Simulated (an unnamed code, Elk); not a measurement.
**Core holes on Cu in elemental Cu**

```
Cu
1.0
     3.62919    0.00000    0.00000
     0.00000    3.62919    0.00000
     0.00000    0.00000    3.62919
Cu
4
Cartesian
  0.0000 0.0000 0.0000
  1.8146 1.8146 0.0000
  1.8146 0.0000 1.8146
  0.0000 1.8146 1.8146
```

The cell is held at a set volume and isn't relaxed, so it needn't be at zero pressure.

Computed with Elk 11.2.3 (with local patches); functional LDA, scalar-relativistic. Settings: a Γ-centred 7×7×7 k mesh, Fermi–Dirac smearing of 0.082 eV, R·Kmax = 7, lmax = 8, sphere radii Cu 2.30 bohr, no spin polarisation. Methods: all-electron APW+lo with Dirac cores.

Elk's basis wasn't converged run by run.

Part or all of an electron is taken from a core state of atom 1 (Cu) and put into the lowest empty bands, so the cell stays neutral. The hole repeats at 3.6 Å and is shared by both spins, which makes its energy higher than that of a spin-polarised hole, most of all for deep s shells.

PAW puts the pressure of this cell at -14.04 GPa.

```csv
hole,ground-state level below the Fermi level (eV),ΔE per electron (eV),level below the new Fermi level (eV),valence charge drawn into the sphere (e)
0.50 in 2s,1057.97,1066.75,1076.00,0.430
0.75 in 2s,1057.97,1071.37,1085.37,?
1.00 in 2s,1057.97,1076.04,1094.98,?
```

Task: What belongs in the row "1.00 in 2s", column "valence charge drawn into the sphere (e)"?

Result: 0.791.

Task: Fill in "valence charge drawn into the sphere (e)" for the row "0.75 in 2s".

Result: 0.618.

Task: Which two entries should agree by Slater's transition-state argument, and do they?

Result: The level at half a hole and the energy of the whole hole: 1076.00 against 1076.04 eV, a difference of -0.04 eV. The whole hole costs 18.1 eV more than the depth of the ground-state level.

Task: What does the unnamed code give on PAW files with a hole dataset, in the same cell and mesh (cutoff 420 eV, files made under PBE, valence with spin)?

Result: 2p 935.79 eV, 1s 8965.30 eV, 2s 1074.18 eV. For p, d and f shells these are weighted means of the spin–orbit lines, which lie above the line of higher j. The two programs treat the hole's spin and the core's relativity in different ways, so their absolute values needn't agree.

Task: Replace the atom by Zn (the equivalent core). How alike is the screening?

Result: The sphere gains 0.819 e over the ground state, against 0.791 e of valence charge with the whole hole.

The p density of states in the atom's sphere (states/eV, from each run's Fermi level), which dipole absorption from the hole's shell reaches:

| E (eV) | ground state | whole hole | Z+1 |
| --- | --- | --- | --- |
| -1.0 | 0.023 | 0.045 | 0.047 |
| -0.5 | 0.058 | 0.067 | 0.069 |
| 0.0 | 0.061 | 0.105 | 0.109 |
| 0.5 | 0.058 | 0.102 | 0.107 |
| 1.0 | 0.083 | 0.096 | 0.101 |
| 1.5 | 0.082 | 0.100 | 0.105 |
| 2.0 | 0.079 | 0.088 | 0.094 |
| 2.5 | 0.082 | 0.071 | 0.079 |
| 3.0 | 0.076 | 0.052 | 0.059 |
| 3.5 | 0.063 | 0.052 | 0.059 |
| 4.0 | 0.046 | 0.070 | 0.079 |
| 4.5 | 0.038 | 0.097 | 0.103 |
| 5.0 | 0.053 | 0.095 | 0.099 |
| 5.5 | 0.075 | 0.081 | 0.086 |
| 6.0 | 0.086 | 0.089 | 0.094 |
| 6.5 | 0.077 | 0.081 | 0.082 |
| 7.0 | 0.085 | 0.055 | 0.055 |
| 7.5 | 0.086 | 0.052 | 0.063 |
| 8.0 | 0.064 | 0.089 | 0.120 |
| 8.5 | 0.054 | 0.140 | 0.149 |
| 9.0 | 0.085 | 0.135 | 0.123 |
| 9.5 | 0.126 | 0.092 | 0.097 |

Wall-clock times with 4 atoms in the input: unnamed code (2 runs), 5 to 8.4 s each. They ran on one thread of Intel Xeon 6975P-C (Granite Rapids). The times give a sense of scale. The hosts were shared with other jobs. The unnamed code was a development build.
